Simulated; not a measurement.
# YbTl: what a change of scf.mixing, scf.max_iter does

Level of theory: r2SCAN, no spin polarisation, scalar-relativistic; plane waves to 500 eV (PAW set soft_2), k-mesh 8×8×8. These are the settings of the reference run.

Cell:

```xyz
2
Lattice="3.7947 0.0000 0.0000 0.0000 3.7947 0.0000 0.0000 0.0000 3.7947" Properties=species:S:1:pos:R:3 pbc="T T T"
Yb    0.0000    0.0000    0.0000
Tl    1.8973    1.8973    1.8973
```

The reference run of this cell is solved again as a single point with these keys changed:

| key | reference run | changed run |
| --- | --- | --- |
| scf.mixing | not typed | {algorithm: anderson, beta: 0.005, ndim: 1} |
| scf.max_iter | not typed | 100 |

**Question.** How far do the results move?

**Answer.** 

```
                                    quantity  reference run  changed run
energy, changed less reference (meV an atom)              0          0.0
                              pressure (GPa)            0.0          0.0
                        largest force (eV/Å)           0.00         0.00
                        gap on the mesh (eV)           0.00         0.00
```

The results hardly move, so the changed setting does no harm here. It took 60 iterations from the trained starting density.

Caveats: the reference run: 4f shell without a U, which puts 4f levels too near the Fermi level; a single point, atoms not relaxed again.

Of two timed runs behind this (inputs of 2 atoms), the shorter took 1.7 s of wall time and the longer 3.2 s, on 8 threads of AMD EPYC 9R45 (Zen 5). Among them: r2SCAN cell relaxation, 1.7 s. Launch command: `dft run input.yaml --threads 8 --pin off --max-ram 14336MiB --backend cpu --events-out ev --progress --plain --runs-dir out`. The hosts were shared, and the program was a development build.
